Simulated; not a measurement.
A Si vacancy next to H started in the widest void in α-quartz SiO2, 72 atoms, charge 0

All numbers come from an electronic-structure code (PAW, plane waves, no spin–orbit coupling) at the single k point (¼, ¼, ¼) without its symmetry partners. The atoms were relaxed with PBEsol in a fixed cell; other functionals are single points on those atoms unless said otherwise. The valence top and gap of the host come from its small cell on a dense mesh, with the band extrema sought between the mesh points, lined up by the mean potential, PBEsol gap 5.72 eV, HSE06 gap 7.67 eV.

Relaxed structure:

```cif
data_structure
_symmetry_space_group_name_H-M 'P 1'
_symmetry_Int_Tables_number 1
_cell_length_a 9.9016
_cell_length_b 9.9016
_cell_length_c 10.8859
_cell_angle_alpha 90.000
_cell_angle_beta 90.000
_cell_angle_gamma 120.000
_cell_volume 924.29
loop_
_atom_site_label
_atom_site_type_symbol
_atom_site_fract_x
_atom_site_fract_y
_atom_site_fract_z
_atom_site_occupancy
Si1 Si 0.24268 0.98540 0.17352 1
Si2 Si 0.24444 0.01053 0.65284 1
Si3 Si 0.25016 0.49506 0.15729 1
Si4 Si 0.23823 0.49834 0.65549 1
Si5 Si 0.74516 0.01143 0.17913 1
Si6 Si 0.74734 0.00590 0.66311 1
Si7 Si 0.71779 0.48983 0.16462 1
Si8 Si 0.73414 0.50824 0.67350 1
Si9 Si 0.01489 0.25726 0.34291 1
Si10 Si 0.00394 0.23713 0.83588 1
Si11 Si 0.98362 0.71160 0.33667 1
Si12 Si 0.00649 0.75744 0.83198 1
Si13 Si 0.49062 0.23534 0.34465 1
Si14 Si 0.50302 0.22035 0.82846 1
Si15 Si 0.49868 0.73982 0.33384 1
Si16 Si 0.50482 0.73245 0.81756 1
Si17 Si 0.25717 0.23694 0.00297 1
Si18 Si 0.26988 0.76103 0.99194 1
Si19 Si 0.25196 0.74874 0.51116 1
Si20 Si 0.76612 0.26322 0.99776 1
Si21 Si 0.76721 0.27823 0.49791 1
Si22 Si 0.76506 0.77064 0.00350 1
Si23 Si 0.76298 0.76546 0.50433 1
O1 O 0.19405 0.10242 0.10875 1
O2 O 0.25105 0.16922 0.60227 1
O3 O 0.21222 0.61477 0.08489 1
O4 O 0.21301 0.65258 0.63742 1
O5 O 0.71925 0.14069 0.10971 1
O6 O 0.72913 0.14235 0.59643 1
O7 O 0.70280 0.63185 0.10585 1
O8 O 0.69773 0.63554 0.61206 1
O9 O 0.36709 0.07110 0.28179 1
O10 O 0.39169 0.06603 0.74755 1
O11 O 0.38767 0.58639 0.25571 1
O12 O 0.38625 0.56658 0.75241 1
O13 O 0.87435 0.09276 0.28823 1
O14 O 0.86468 0.07663 0.77843 1
O15 O 0.85311 0.55631 0.27109 1
O16 O 0.87719 0.59587 0.76909 1
O17 O 0.42643 0.29385 0.46031 1
O18 O 0.40917 0.24876 0.93790 1
O19 O 0.40241 0.78212 0.43305 1
O20 O 0.42276 0.78923 0.91807 1
O21 O 0.93714 0.34355 0.42748 1
O22 O 0.93299 0.30507 0.93827 1
O23 O 0.91763 0.77778 0.44039 1
O24 O 0.92883 0.80699 0.94192 1
O25 O 0.13896 0.23035 0.42169 1
O26 O 0.12237 0.19209 0.90153 1
O27 O 0.09084 0.64438 0.41441 1
O28 O 0.13385 0.72300 0.89394 1
O29 O 0.63416 0.21218 0.39355 1
O30 O 0.63565 0.19121 0.88989 1
O31 O 0.63045 0.71545 0.40042 1
O32 O 0.63852 0.71768 0.89302 1
O33 O 0.09062 0.37491 0.22730 1
O34 O 0.08734 0.36348 0.72755 1
O35 O 0.09087 0.84078 0.23886 1
O36 O 0.08518 0.89530 0.72928 1
O37 O 0.55792 0.36485 0.23264 1
O38 O 0.58313 0.37509 0.74336 1
O39 O 0.58099 0.88664 0.24066 1
O40 O 0.58083 0.86702 0.71186 1
O41 O 0.30385 0.40424 0.06324 1
O42 O 0.25515 0.46433 0.51271 1
O43 O 0.31046 0.91602 0.07106 1
O44 O 0.25791 0.91127 0.53739 1
O45 O 0.77326 0.41801 0.05490 1
O46 O 0.78895 0.43326 0.56476 1
O47 O 0.79748 0.92678 0.07685 1
O48 O 0.81496 0.93511 0.56133 1
H1 H 0.03286 0.51974 0.42173 1
```

Chemical potentials μ are those of reference phases of the elements at zero temperature by the same functional (the usual solids, diamond for C, grey Sn, and the molecules H2, N2, O2, F2, Cl2, Br2 and S8).

```tsv
functional	E(defect) − E(host) − Σ nμ + q·E_VBM (eV)	monopole (eV)	alignment (eV)	formation energy at E_F = VBM (eV)	moment (μB)	wall time, shared host
PBEsol	15.18	0.00	0.00	15.18	3.0	13 min on 7 threads of Neoverse-V2 (relaxation)
HSE06	16.64	0.00	0.00	16.64	3.0	26 min on 7 threads of Neoverse-V2
```

HSE06 one-electron levels near the gap (the ten most localised at most), from the host's valence top:

| level (eV) | spin | filling | atoms sharing it | element of the atom with most weight |
| --- | --- | --- | --- | --- |
| 0.71 | up | 1.00 | 2.5 | O |
| 0.73 | down | 1.00 | 2.9 | O |
| 1.09 | up | 1.00 | 1.9 | O |
| 1.21 | down | 1.00 | 4.0 | O |
| 1.22 | up | 1.00 | 2.5 | O |
| 1.52 | down | 1.00 | 3.2 | O |
| 1.79 | down | 1.00 | 3.0 | O |
| 3.27 | down | 0.00 | 1.9 | O |
| 4.21 | down | 0.00 | 1.9 | O |
| 4.90 | down | 0.00 | 2.7 | O |

PBEsol tends to spread a hole over several anions where a hybrid would trap it on one, and single points on PBEsol atoms lack that distortion.

All elements are taken at their own reference at once; growth conditions shift these energies, within the limits that competing phases set.

One k point and a cell of this size can leave errors of several tenths of an eV in such numbers.
